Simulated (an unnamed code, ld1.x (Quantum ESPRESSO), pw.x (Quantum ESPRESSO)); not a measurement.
From atom to crystal: TM potential for Hf

ld1.x (Quantum ESPRESSO) 7.5 input, shortened:

```
&input
   title='Hf', zed=72., rel=1, dft='PW', iswitch=3,
   config='[Xe] 4f14 5d2 6s0.5 6p0'
 /
 &inputp
   pseudotype=2, tm=.true., lloc=0,
   nlcc=.false.
 /
3
6P  2  1   0.00   0.00  3.48  3.48  0.0
5D  3  2   2.00   0.00  3.28  3.28  0.0
6S  1  0   0.50   0.00  3.36  3.36  0.0
 &test
   configts(1)='5d2 6s0.5 6p0'
 /
```

Crystal test: fcc Hf in pw.x 7.5, no spin, 13³ k-points, Fermi–Dirac smearing 0.01 Ry, cutoffs 35/140 Ry. The reference is all-electron LAPW (unnamed code) with the same functional, mesh and smearing; V0 and B0 come from Birch–Murnaghan fits to the pressures at five volumes. Errors are pseudo minus all-electron; Δ is the rms difference of the E(V) curves that follow from these fits, minima aligned, over ±6 % about the mean V0. Mesh and smearing are coarse, so the numbers serve the comparison and aren't converged zero-temperature values; the lattice is a test structure that the element need not adopt.

All-electron: a0 = 4.367 Å (V0 = 20.82 Å³/atom), B0 = 114.6 GPa.

Task: How far does the potential miss the all-electron equation of state?

Result: mean pressure error (GPa): -9.47. The pressure does not cross zero within the volumes sampled, so no fit is given. The largest radius (3.48 bohr) exceeds half the bond length (2.91 bohr), so the spheres overlap, which is one possible source of error among others. This is a poor potential for the solid.

```json
{"V (Å³/atom)": "19.718", "P all-electron (GPa)": "6.82", "P pseudo (GPa)": "-4.14"}
{"V (Å³/atom)": "20.237", "P all-electron (GPa)": "3.42", "P pseudo (GPa)": "-6.72"}
{"V (Å³/atom)": "20.756", "P all-electron (GPa)": "0.36", "P pseudo (GPa)": "-9.03"}
{"V (Å³/atom)": "21.275", "P all-electron (GPa)": "-2.39", "P pseudo (GPa)": "-11.11"}
{"V (Å³/atom)": "21.794", "P all-electron (GPa)": "-4.85", "P pseudo (GPa)": "-12.96"}
```

Task: At the middle volume, how do free energy and pressure move when the wave cutoff is lowered (ecutrho kept at four times it)?

Result:

```
cutoff (Ry)  shift of F (meV/atom)  shift of P (GPa)
         16                 +116.3             -5.42
         21                   +4.8             -0.29
         28                   +1.7             -0.02
```

Input at the middle volume:

```
&control
  calculation='scf', prefix='x', pseudo_dir='./', outdir='./tmp', tstress=.true., disk_io='low'
/
&system
  ibrav=0, nat=1, ntyp=1, ecutwfc=35, ecutrho=140, nbnd=9,
  occupations='smearing', smearing='fd', degauss=0.01
/
&electrons
  conv_thr=1e-09, mixing_beta=0.4, electron_maxstep=70
/
ATOMIC_SPECIES
Hf 1.0 Hf.UPF
CELL_PARAMETERS angstrom
  0.00000000 2.18124554 2.18124554
  2.18124554 0.00000000 2.18124554
  2.18124554 2.18124554 0.00000000
ATOMIC_POSITIONS crystal
Hf 0.0000 0.0000 0.0000
K_POINTS automatic
13 13 13 0 0 0
```

```bash
pw.x < Hf.scf.in > Hf.scf.out
```

Lines of the output:

```
Message from routine setup:
     using ibrav=0 with symmetry is DISCOURAGED, use correct ibrav instead
     lattice parameter (alat)  =       5.8293  a.u.
     unit-cell volume          =     140.0684 (a.u.)^3
     number of electrons       =         4.00
     number of Kohn-Sham states=            9
     kinetic-energy cutoff     =      35.0000  Ry
     charge density cutoff     =     140.0000  Ry
     scf convergence threshold =      1.0E-09
     Exchange-correlation= PW
     number of k points=    84  Fermi-Dirac smearing, width (Ry)=  0.0100
     iteration #  1     ecut=    35.00 Ry     beta= 0.40
     total energy              =      -6.24628975 Ry
     estimated scf accuracy    <       0.18372650 Ry
     iteration #  2     ecut=    35.00 Ry     beta= 0.40
     total energy              =      -6.22724685 Ry
     estimated scf accuracy    <       0.05241590 Ry
     iteration #  3     ecut=    35.00 Ry     beta= 0.40
     total energy              =      -6.23057358 Ry
     estimated scf accuracy    <       0.00018586 Ry
     iteration #  4     ecut=    35.00 Ry     beta= 0.40
     total energy              =      -6.23059362 Ry
     estimated scf accuracy    <       0.00007983 Ry
     iteration #  5     ecut=    35.00 Ry     beta= 0.40
     total energy              =      -6.23059895 Ry
     estimated scf accuracy    <       0.00000140 Ry
     iteration #  6     ecut=    35.00 Ry     beta= 0.40
     total energy              =      -6.23059909 Ry
     estimated scf accuracy    <       0.00000002 Ry
     iteration #  7     ecut=    35.00 Ry     beta= 0.40
     the Fermi energy is     9.0125 ev
!    total energy              =      -6.23059909 Ry
     estimated scf accuracy    <          7.2E-10 Ry
     smearing contrib. (-TS)   =      -0.00600296 Ry
     The total energy is F=E-TS. E is the sum of the following terms:
     one-electron contribution =       4.83926077 Ry
     hartree contribution      =       0.00775090 Ry
     xc contribution           =      -2.17318895 Ry
     ewald contribution        =      -8.89841884 Ry
     convergence has been achieved in   7 iterations
          total   stress  (Ry/bohr**3)                   (kbar)     P=      -90.34
```

The run at the middle volume (84 k-points, 7 iterations) took about 6.8 s on one core of a shared host (Intel(R) Xeon(R) Platinum 8375C CPU @ 2.90GHz, 128 threads, 992 GiB, load 80).
